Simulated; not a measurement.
Structure: a free-standing 1T monolayer of SnCl2, at its r2SCAN minimum. In-plane lattice: a = 4.257 Å, b = 4.257 Å, γ = 120.0°; thickness between the outer nuclei 2.97 Å. Sn has 6 Cl at 2.87 Å; Cl has 3 Sn at 2.87 Å.

```xyz
3
Lattice="4.2568 0.0000 0.0000 -2.1284 3.6865 0.0000 0.0000 0.0000 29.4849" Properties=species:S:1:pos:R:3 pbc="T T F"
Sn    0.0000    0.0000    9.0000
Cl    0.0000    2.4577   10.4843
Cl    2.1284    1.2288    7.5157
```
Two periodic directions, a and b.

3 runs of the program on this cell differ in the functional (and in the settings that go with it). Levels are in eV from each run's valence top; v1 is the last filled band, c1 the first empty one.

Run A, mean stress 0.0 N/m (compression positive):

| point | v2 | v1 | c1 | c2 |
| --- | --- | --- | --- | --- |
| Γ | -1.99 | -0.83 | 2.64 | 4.37 |
| M | -2.02 | -0.39 | 3.63 | 5.18 |
| K | -2.06 | 0.00 | 4.82 | 4.82 |

Run B, mean stress +2.7 N/m (compression positive):

| point | v2 | v1 | c1 | c2 |
| --- | --- | --- | --- | --- |
| Γ | -3.46 | -1.07 | 8.76 | 9.94 |
| M | -3.50 | -0.47 | 9.89 | 11.93 |
| K | -3.54 | 0.00 | 11.39 | 11.39 |

Run C, mean stress +0.2 N/m (compression positive):

| point | v2 | v1 | c1 | c2 |
| --- | --- | --- | --- | --- |
| Γ | -2.19 | -0.88 | 3.89 | 5.70 |
| M | -2.22 | -0.41 | 4.90 | 6.54 |
| K | -2.26 | 0.00 | 6.13 | 6.13 |

Task: Match the runs to r2SCAN, PBE0, Hartree-Fock.

Result: A is r2SCAN, B is Hartree-Fock, C is PBE0. In order of the gap: r2SCAN 2.64, PBE0 3.89, Hartree-Fock 8.76 eV.

All values are calculated for a non-magnetic cell, which may be hypothetical.

Spin-orbit coupling is left out, which matters wherever the heavy atoms make up the band edges.

The program warns that its thresholds are loose for a hybrid's stress.

The meshes of the hybrids are coarse, so their gaps aren't converged to the digits shown.

Cost: 6 timed runs behind this (inputs of 3 atoms) needed 6.5 to 64 s of wall time each (median 27 s), on 2 threads of AMD EPYC 7R13 (Zen 3), plus one NVIDIA H100 GPU for 4 of the runs. Among them: PBE band structure, 6.5 s on 2 threads; r2SCAN single point, 12 s on 2 threads; PBE0 single point, 26 s on one NVIDIA H100 GPU, with 2 threads; r2SCAN relaxation, 28 s on one NVIDIA H100 GPU, with 2 threads; PBE relaxation, 42 s on one NVIDIA H100 GPU, with 2 threads. The times give a sense of scale, and aren't a controlled comparison. The hosts were shared, so the times are rough. The program was a development build.
